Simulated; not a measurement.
# O-17 NMR of the central transition in WO3 under strain

Cell: a measured structure from the Crystallography Open Database (COD), relaxed with PBE at fixed cell and then changed (x compressed by 3 %).

```
W O
1.0
     7.07906    0.00000    0.00000
    -3.53953    6.32025    0.00000
     0.00000    0.00000    3.89900
W O
3 9
Direct
  0.50000 0.00000 0.00000
  0.50000 0.50000 0.00000
  0.00000 0.50000 0.00000
  0.50000 0.00000 0.50000
  0.50000 0.50000 0.50000
  0.00000 0.50000 0.50000
  0.21157 0.42313 0.00000
  0.78843 0.21157 0.00000
  0.57687 0.78843 0.00000
  0.78843 0.57687 0.00000
  0.21157 0.78843 0.00000
  0.42313 0.21157 0.00000
```

Sites (sets of like atoms) are named by element and the number of their first atom in this list.

Method: Kohn–Sham DFT, PBE, plane waves and PAW (field gradients read without the response of the frozen cores, which leaves them typically 4 to 6 % off), scalar-relativistic, 420 eV cutoff, Γ-centred 4×4×6 k-points, Fermi–Dirac smearing 0.02 eV.

O-17 has I = 5/2 and Q = -25.58 mb (Pyykkö 2018); at 21.1 T its Larmor frequency is ν₀ = 121.8 MHz. Only the quadrupole interaction is simulated: positions count from each site's isotropic chemical shift, and J coupling is left out, as are shift anisotropy and dipolar coupling, which fast spinning averages.

Question: What does the O-17 spectrum (fast magic-angle spinning) show for each site?

Answer: 

```json
{"site": "O4", "first shell": "2 W at 1.95 Å, angle 180°", "C_Q (MHz)": "-2.97", "η": "0.09", "P_Q (MHz)": "2.97", "δ_QIS (ppm)": "-3.58", "breadth (kHz)": "0.960"}
{"site": "O5", "first shell": "2 W at 1.95 Å, angle 180°", "C_Q (MHz)": "-2.92", "η": "0.16", "P_Q (MHz)": "2.93", "δ_QIS (ppm)": "-3.47", "breadth (kHz)": "0.946"}
{"site": "O7", "first shell": "2 W at 1.84 Å, angle 149°", "C_Q (MHz)": "-0.337", "η": "0.55", "P_Q (MHz)": "0.354", "δ_QIS (ppm)": "-0.0506", "breadth (kHz)": "0.0143"}
{"site": "O8", "first shell": "2 W at 1.86–1.88 Å, angle 151°", "C_Q (MHz)": "-1.16", "η": "0.24", "P_Q (MHz)": "1.17", "δ_QIS (ppm)": "-0.550", "breadth (kHz)": "0.152"}
```

δ_QIS = −(ν_Q²/30ν₀²)[I(I+1) − 3/4](1 + η²/3) × 10⁶ ppm with ν_Q = 3|C_Q|/[2I(2I−1)]; it falls as 1/B₀² in ppm, and the breadth as 1/B₀ in kHz.

At O4 and O5 V_zz points along the line of its two bonds (within 1°) in each case. At O7 and O8 V_zz runs parallel to the line that joins its two neighbours (within 6°) in each case.

Without spin–orbit coupling the gradients at and beside W can be off by some per cent, at some sites by more. With a gap of 0.6 eV on this mesh, small gradients can still move by 0.1 × 10²¹ V/m² or more as the k-mesh gets denser. At this changed cell the PBE pressure is 11 GPa. The atoms aren't relaxed in the changed cell (largest force 0.8 eV/Å).

Timing: the run behind this (12 atoms in its input) needed 25 s (wall time) on one thread of Intel Xeon Platinum 8259CL (Skylake/Cascade Lake), with a peak memory of 0.58 GiB. Launch command: `dft run input.yaml --threads 1 --pin off --max-ram 3072MiB --backend cpu --events-out ev --progress --plain --runs-dir out`. The host was shared, and the program was a development build.
